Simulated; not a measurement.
Relaxing germanium (bcc)

Method: DFT, revPBE, plane waves (420 eV) with PAW, scalar-relativistic. The PAW files were generated under PBE, with cores re-solved for the functional.

k-point mesh 13×13×13, Fermi-Dirac smearing 0.1 eV, no spin polarisation. Cell and atoms relax.

Starting structure:

```cif
data_structure
_symmetry_space_group_name_H-M 'P 1'
_symmetry_Int_Tables_number 1
_cell_length_a 2.9237
_cell_length_b 2.9237
_cell_length_c 2.9237
_cell_angle_alpha 109.471
_cell_angle_beta 109.471
_cell_angle_gamma 109.471
_cell_volume 19.24
loop_
_atom_site_label
_atom_site_type_symbol
_atom_site_fract_x
_atom_site_fract_y
_atom_site_fract_z
_atom_site_occupancy
Ge1 Ge 0.00000 0.00000 0.00000 1
```

Problem. What cell does the relaxation end in?

Solution. Im-3m with a = 3.402 Å; 19.69 Å³ per atom against 19.24 at the start (2.4 %).

Problem. How much energy does the relaxation gain?

Solution. 2.0 meV per atom.

Path of the relaxation (the plane waves are chosen anew near the end, which can shift the energy a little):

```
step  E − E(final) (meV/atom)  V (Å³/atom)  P (GPa)  max force (eV/Å)
   0                     1.98       19.238     1.44             0.000
   1                     0.22       19.795    -0.32             0.000
   2                     0.09       19.691    -0.01             0.000
   3                     0.00       19.691    -0.01             0.000
```

Run time: the revPBE relaxation behind this took 1.8 s of wall time on 2 threads (processor not recorded). The program was a development build.
